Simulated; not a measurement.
Computed with DFT PBE, scalar-relativistic, plane waves, PAW. Settings: cutoff 420 eV, Γ-centred meshes spaced at most about 0.3 Å⁻¹, and about 0.25 Å⁻¹ or finer for metals (2π included), Gaussian smearing. No spin polarisation in the final relaxations.

Each of these unrelaxed guesses is relaxed in cell and atoms within its symmetry. A guess keeps its type if space group and coordination stay and the shape of the cell changes little (axis ratios within about 15 %, angles within 6°); the volume may change.

1. SiC

```
CELL_PARAMETERS angstrom
4.31754 0.00000 0.00000
0.00000 3.00955 0.00000
-2.15877 0.00000 4.66049
ATOMIC_POSITIONS crystal
Si 0.59731 0.00000 0.60769
Si 0.40269 0.50000 0.39231
Si 0.55691 0.50000 0.11381
C 0.98963 0.50000 0.39231
C 0.01037 0.00000 0.60769
C 0.44309 0.00000 0.88619
```

2. As

```
CELL_PARAMETERS angstrom
0.00000 2.41520 4.12354
2.35577 0.00000 4.12354
2.35577 2.41520 0.00000
ATOMIC_POSITIONS crystal
As 0.50000 0.50000 0.50000
As 0.00000 0.50000 0.00000
As 0.50000 0.00000 0.50000
```

3. BN

```
CELL_PARAMETERS angstrom
2.41683 0.00000 0.00000
-1.20842 2.09304 0.00000
0.00000 0.00000 7.89331
ATOMIC_POSITIONS crystal
B 0.00000 0.00000 0.09375
B 0.00000 0.00000 0.59375
B 0.33333 0.66667 0.34375
B 0.66667 0.33333 0.84375
N 0.00000 0.00000 0.40625
N 0.00000 0.00000 0.90625
N 0.33333 0.66667 0.15625
N 0.66667 0.33333 0.65625
```

Question: Which keep their type?

Answer: Guesses 2 and 3 keep their type.

| guess | kept | start group | end group | V start (Å³/atom) | V end | b/a and c/a, end over start | nearest neighbours start | nearest neighbours end |
| --- | --- | --- | --- | --- | --- | --- | --- | --- |
| 1 | no | Pm | Pm | 10.1 | 10.7 | 0.81, 0.86 | C 4, Si 4 | C 1/2/3, Si 1/2/3 |
| 2 | yes | Fmmm | Fmmm | 15.6 | 22.9 | 1.00, 0.99 | As 4/6 | As 4/6 |
| 3 | yes | P6_3mc | P6_3mc | 5.0 | 6.0 | 1.00, 1.01 | B 4, N 4 | B 4, N 4 |

Neighbours count within 15 % of an atom's shortest distance; end groups are read at 0.02 Å (0.05 Å in metals).

Cells relaxed within their symmetry can be saddle points.

In counts of neighbours, a slash parts the counts of unlike sites.

Timing: 3 of the runs behind this (PBE cell relaxation; inputs of 3 to 8 atoms) needed 29 s to 9 min of wall time each, on one thread of various Arm Neoverse and Intel Xeon processors. Launch command: `dft run input.yaml --threads 1 --pin off --max-ram 2560MiB --backend cpu --events-out ev --progress --plain --runs-dir out`. The hosts were shared, and the program was a development build.
